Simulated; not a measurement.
**What settings do to one calculation: (110) superlattice of 3 and 7 atomic planes of zincblende BeS and BeSe, in-plane a of BeS, 20 atoms**

unnamed code (PAW, plane waves), atoms fixed. The base input:

```yaml
crystal:
  lattice:
    - [2.418998, -2.418998, 0.000000]
    - [0.000000, 0.000000, 4.837997]
    - [-12.985643, -12.985643, 0.000000]
  atoms:
    - { symbol: Be, position: [0.030765, 0.019744, 0.793053] }
    - { symbol: Be, position: [0.974732, 0.992144, 0.378971] }
    - { symbol: Be, position: [0.028835, 0.988589, 0.001393] }
    - { symbol: Be, position: [0.987550, 0.027965, 0.588780] }
    - { symbol: Be, position: [0.962663, 0.993582, 0.189197] }
    - { symbol: Be, position: [0.464976, 0.485879, 0.690653] }
    - { symbol: Be, position: [0.487266, 0.518559, 0.280057] }
    - { symbol: Be, position: [0.516111, 0.523338, 0.894338] }
    - { symbol: Be, position: [0.510221, 0.511731, 0.483803] }
    - { symbol: Be, position: [0.489623, 0.500760, 0.088758] }
    - { symbol: Se, position: [0.013726, 0.263294, 0.688484] }
    - { symbol: Se, position: [0.971564, 0.232358, 0.274148] }
    - { symbol: Se, position: [0.014716, 0.234554, 0.898562] }
    - { symbol: Se, position: [0.993886, 0.239246, 0.489264] }
    - { symbol: Se, position: [0.501450, 0.740620, 0.582407] }
    - { symbol: Se, position: [0.453455, 0.765669, 0.794217] }
    - { symbol: Se, position: [0.502222, 0.761792, 0.385791] }
    - { symbol: S, position: [0.007418, 0.254256, 0.092508] }
    - { symbol: S, position: [0.485572, 0.750063, 0.184828] }
    - { symbol: S, position: [0.503674, 0.718811, 0.996004] }
kpoints:
  mp_grid: { grid: [4, 3, 1] }
hamiltonian:
  xc: pbesol
scf:
  occupations: { method: fermi_dirac, width: 0.01 }
output:
  forces: true
  eigenvalues: true
  stress: true
  populations: true
```

Command:

```sh
dft run in.yaml --threads 8 --pin off --max-ram 13300MiB --runs-dir r --events-out ev --progress --plain
```

It converged in 7 iterations and 2.7 s of wall time on 8 threads of a Platinum 8375C processor, on a host shared with other runs; peak host memory 1.1 GiB; largest force component 2.88 eV/Å, pressure 7.25 GPa. The cutoff was the default, 420 eV. The base isn't a converged reference: it has few k points, and its atoms are unrelaxed. Each run below changes the keys shown and caps the iterations.

```tsv
run	changed	ending	iterations	free energy less the base (meV per atom)	rms change of forces (eV/Å)	change of pressure (GPa)	wall time (s, shared host)
1	mixing algorithm linear, dr2_threshold 0.01, n_extra_bands 0, max_iter 90	refused	–	–	–	–	–
2	accuracy high, max_iter 50	converged	10	0.0	0.000	0.00	3.5 CPU
3	dispersion d3bj, initial_magnetization 8, max_iter 100	converged	15	other zero	0.003	-2.82	6.9 CPU
4	mixing beta 0.6, mixing algorithm broyden, max_iter 100	converged	7	0.0	0.000	0.00	1.9 CPU
5	accuracy high, max_iter 70	converged	10	0.0	0.000	0.00	2.5 CPU
6	n_extra_bands 1, dr2_threshold 1e-09, max_iter 90	converged	9	0.0	0.000	0.00	2.1 CPU
```

«Other zero»: another functional, charge or dispersion term moves the zero of energy, so the difference says nothing of accuracy.

Question: Which changes leave the result alone, and which of the same physical model moves the forces most?

Answer: The forces move by under 0.002 eV/Å in runs 2, 4, 5, 6. Among the runs with the same functional, charge and dispersion term, none moves them by over 0.01 eV/Å.

Question: Why did some runs give no result?

Answer: - run 1: YAML parse error: error: line 36 column 24: unknown variant `linear`, expected one of auto, anderson, broyden, msr1

Hardware used for the timed runs behind this: 8 threads of Intel Xeon Platinum 8375C. The machines were shared, and the program was a development build.
